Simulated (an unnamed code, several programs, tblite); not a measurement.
Energy against volume for LaN (zincblende), at fixed shape and fractional coordinates, computed by several methods (PBE and r2SCAN, where shown, with plane waves in the unnamed code); the cell shown is that of r2SCAN. Space group F-43m (No. 216), cubic; conventional cell a = 5.605 Å, 22.01 Å³ an atom. Around La lie 4 N at 2.43 Å; around N lie 4 La at 2.43 Å. Computed, not measured; no magnetism was allowed, and whether the structure is a known phase isn't checked. Energies count from each curve's lowest point; fits are third-order Birch-Murnaghan.

```xyz
2
Lattice="0.0000 2.8024 2.8024 2.8024 0.0000 2.8024 2.8024 2.8024 0.0000" Properties=species:S:1:pos:R:3 pbc="T T T"
La    0.0000    0.0000    0.0000
N     1.4012    1.4012    1.4012
```

Task: PBE, on the shape of its own relaxed cell, gives

| V (Å³/atom) | E (meV/atom) |
| --- | --- |
| 20.778 | 23.55 |
| 21.441 | 5.59 |
| 22.104 | 0.00 |
| 22.767 | 5.07 |
| 23.431 | 19.51 |

What equilibrium volume and bulk modulus follow?

Result: V₀ = 22.10 Å³ an atom and B₀ = 86 GPa.

Task: r2SCAN, on the shape of its own relaxed cell, gives
```csv
V (Å³/atom),E (meV/atom)
20.688,24.38
21.348,5.81
22.008,0.00
22.668,5.32
23.329,20.35
```
What equilibrium volume and bulk modulus follow?

Result: V₀ = 22.01 Å³ an atom and B₀ = 90 GPa.

GFN1-xTB (tblite), on the shape of the cell shown, as a cluster of 64 atoms at the zone centre:
```
V (Å³/atom)  E (meV/atom)
     19.367        160.40
     20.688        111.57
     22.008         68.47
     23.329         31.30
     24.649          0.00
```
This method gives a far smaller gap than DFT in a full basis, or none.
The lowest point is an end point, so the minimum isn't bracketed.

light PBE (260 eV, its own mesh), on the shape of the cell shown:
```csv
V (Å³/atom),E (meV/atom)
20.247,55.58
21.128,14.79
22.008,4.47
22.888,0.00
23.769,38.66
24.649,50.42
```
The points scatter about a smooth fit, as a low cutoff and a light mesh can make them, so no fit is quoted.

Spin-orbit coupling is left out.

Wall-clock times, where recorded: PBE single point in the unnamed code (11 runs, 2 atoms), 0.58 to 1 s each on 2 threads; r2SCAN single point in the unnamed code (5 runs, 2 atoms), 2.7 to 3.1 s each on 2 threads. They ran on Arm Neoverse N1. The times give a sense of scale, and aren't a controlled comparison. The hosts were shared with other jobs. The unnamed code was a development build.
